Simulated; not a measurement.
The calculation used DFT PBE, scalar-relativistic, plane waves, PAW. All cells share a 420 eV cutoff and Γ-centred k meshes spaced at most about 0.3 Å⁻¹ (about 0.25 or finer for metals, 2π included). No spin polarisation in the final relaxations.

Temperature and zero-point effects are left out.

Compare these two cells of BAs, each relaxed at this level.

1.

```
CELL_PARAMETERS angstrom
3.28024 0.00000 0.00000
0.00000 3.28024 0.00000
0.00000 0.00000 10.78216
ATOMIC_POSITIONS crystal
B 0.00000 0.00000 0.50000
B 0.00000 0.00000 0.00000
B 0.50000 0.50000 0.75000
B 0.50000 0.50000 0.25000
As 0.50000 0.00000 0.36556
As 0.00000 0.50000 0.13444
As 0.50000 0.00000 0.63444
As 0.00000 0.50000 0.86556
```

2.

```
CELL_PARAMETERS angstrom
0.00000 4.69621 4.70608
3.39642 0.00000 4.70608
3.39642 4.69621 0.00000
ATOMIC_POSITIONS crystal
B 0.09344 0.09344 0.40656
B 0.40656 0.40656 0.09344
B 0.15656 0.15656 0.84344
B 0.84344 0.84344 0.15656
As 0.16399 0.83601 0.16399
As 0.83601 0.16399 0.83601
As 0.08601 0.41399 0.08601
As 0.41399 0.08601 0.41399
```

Problem. Which would you expect to be lower, and how large is the difference?

Solution. Cell 2 is lower, by 140 meV/atom. Cell 1 has space group P4_2/mmc (No. 131), 14.5 Å³/atom and no gap on its mesh; cell 2 has space group Fddd (No. 70), 18.8 Å³/atom and a gap of 1.05 eV. Counting As atoms around B (those within 1.25 times the shortest such distance or 1.15 times the sum of covalent radii), cell 1 and cell 2 both have B 4. The lower one is the more open, so pressure narrows the difference. Even the lower one lies +0.42 eV/atom against the reference forms of the elements (uncorrected), so neither is stable at this level. Both come from invented guesses. A third cell relaxed alike, in P6_3mc, lies 0.44 eV/atom below the lower of the two. The part of the Crystallography Open Database at hand lists BAs in space group No. 216, which no cell shown has.

Kohn–Sham gaps at this level usually fall short of measured ones. Cells relaxed within their symmetry can be saddle points.

Timing: 3 of the runs behind this (PBE cell relaxation; inputs of 4 to 8 atoms) took 13 s to 1.9 min of wall time each, on one thread of various Arm Neoverse and Intel Xeon processors. Launch command: `dft run input.yaml --threads 1 --pin off --max-ram 2560MiB --backend cpu --events-out ev --progress --plain --runs-dir out`. The hosts were shared with other jobs. The program was a development build.
